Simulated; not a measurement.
Computed with an electronic-structure code, DFT PBE, scalar-relativistic, plane waves, PAW. Each cell gets a short relaxation within its symmetry: 420 eV, a coarse mesh through Γ, smearing of 0.2 eV, at most 16 steps to 0.08 eV/Å and 0.8 GPa. No spin polarisation. Energies are free energies per atom, good to about 0.1 eV/atom between metallic cells, end volumes are rough, and groups of ends are read at 0.1 Å.

Two unrelaxed guesses for LaHfO:

A.

Space group P-6m2 (No. 187). a = 4.556 Å, b = 4.556 Å, c = 7.030 Å, α = 90.00°, β = 90.00°, γ = 120.00°
| atom | site | symmetry | x | y | z |
| --- | --- | --- | --- | --- | --- |
| La | 1e | -6m2 | 0.6667 | 0.3333 | 0.0000 |
| La | 1c | -6m2 | 0.3333 | 0.6667 | 0.0000 |
| Hf | 2i | 3m. | 0.6667 | 0.3333 | 0.6518 |
| O | 2g | 3m. | 0.0000 | 0.0000 | 0.2656 |

B.

Space group Pmmn:1 (No. 59). a = 4.031 Å, b = 4.066 Å, c = 6.249 Å, α = 90.00°, β = 90.00°, γ = 90.00°
| atom | site | symmetry | x | y | z |
| --- | --- | --- | --- | --- | --- |
| La | 2b | mm2 | 0.0000 | 0.5000 | 0.6050 |
| Hf | 2a | mm2 | 0.5000 | 0.5000 | 0.9490 |
| O | 2a | mm2 | 0.5000 | 0.5000 | 0.3730 |

Problem. Does the order of the two change on relaxation?

Solution. As given, B is lower by 1.28 eV/atom. Relaxed, B is lower by 1.97 eV/atom, so the order holds. A goes from P-6m2 at 21.1 Å³/atom to P-6m2 at 24.8 Å³/atom and gains 0.72 eV/atom. B goes from Pmmn at 17.1 Å³/atom to Pmmn at 22.5 Å³/atom and gains 1.41 eV/atom. The closest pair in A goes from Hf–Hf at 2.13 Å to Hf–O and La–La at 2.48 Å. The closest pair in B goes from La–O at 2.04 Å to Hf–O at 2.03 Å. At the end: counting O atoms around Hf and La (those within 1.25 times the shortest such distance or 1.15 times the sum of covalent radii, 1.27 where that leaves under three; a plus sign parts nearer from farther groups; the shortest distance is added where it exceeds 1.18 times the sum of covalent radii), A has La 6 from 4.0 Å, Hf 3 and B has La 2+2, Hf 1. The lowest end among all the guesses of this search lies 0.21 eV/atom under the better of the two.

Spin–orbit coupling, which can matter for Hf, is left out.

Cost: of two of the runs behind this (PBE cell relaxation; inputs of 6 atoms), the shorter took 49 s of wall time and the longer 69 s, on one thread of Intel Xeon 6975P-C (Granite Rapids). Launch command: `dft run input.yaml --threads 1 --pin off --max-ram 2560MiB --backend cpu --events-out ev --progress --plain --runs-dir out`. The hosts were shared, so the times are rough. The program was a development build.
